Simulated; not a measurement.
The guess for Si was made by a generator: 4-connected net of one element (P4_322, No. 95). Lengths were set from tabulated atomic sizes, so they are only a guess.

```cif
data_structure
_symmetry_space_group_name_H-M 'P 1'
_symmetry_Int_Tables_number 1
_cell_length_a 6.5286
_cell_length_b 6.5286
_cell_length_c 3.4909
_cell_angle_alpha 90.000
_cell_angle_beta 90.000
_cell_angle_gamma 90.000
_cell_volume 148.79
loop_
_atom_site_label
_atom_site_type_symbol
_atom_site_fract_x
_atom_site_fract_y
_atom_site_fract_z
_atom_site_occupancy
Si1 Si 0.10322 0.32960 0.24165 1
Si2 Si 0.89678 0.67040 0.74165 1
Si3 Si 0.67040 0.10322 0.99165 1
Si4 Si 0.32960 0.89678 0.49165 1
Si5 Si 0.32960 0.10322 0.00835 1
Si6 Si 0.67040 0.89678 0.50835 1
Si7 Si 0.89678 0.32960 0.75835 1
Si8 Si 0.10322 0.67040 0.25835 1
```

Computed with an electronic-structure code, DFT PBE, scalar-relativistic, plane waves, PAW. Cutoff 420 eV, Gaussian smearing, Γ-centred meshes. Cell and atoms relax first on a coarse mesh and then on a finer one. In between, the cell is made exact in the group found at 0.06 Å. In metals the finer mesh still leaves noise of several meV/atom or more. The steps can't lower the symmetry of their start. No spin polarisation.

A guess keeps its type if space group and coordination stay and the shape of the cell changes little (axis ratios within about 15 %, angles within 6°); the volume may change.

Q: Does it keep its structure type, or change into something else?

A: It keeps its type. The symmetry stays P4_322 (No. 95). The volume per atom grows by 24.2 %, from 18.6 to 23.1 Å³. The shortest distance goes from 2.16 Å (Si–Si) to 2.34 Å (Si–Si). The ratio c/a of the conventional cell changes by a factor of 1.01. Counting neighbours within 15 % of an atom's shortest distance, the start has Si 4 and the end Si 4.

The last run used a 6×6×10 mesh (in the run's order of axes) for its 8-atom cell and Gaussian smearing of 0.10 eV. Symmetry constrained the relaxation, so the result can be a saddle point. Another cell of Si relaxed alike, in Cmcm, lies 298 meV/atom lower, so this cell isn't the stable form at this level.

Wall time of the runs, where recorded: PBE single point (8 atoms), 7.9 s; PBE cell relaxation (3 runs, 6 to 8 atoms), 52 s to 1.7 min each. They ran on one thread of Arm Neoverse V2. Launch command: `dft run input.yaml --threads 1 --pin off --max-ram 2560MiB --backend cpu --events-out ev --progress --plain --runs-dir out`. This isn't a like-for-like benchmark. The hosts were shared, and the program was a development build.
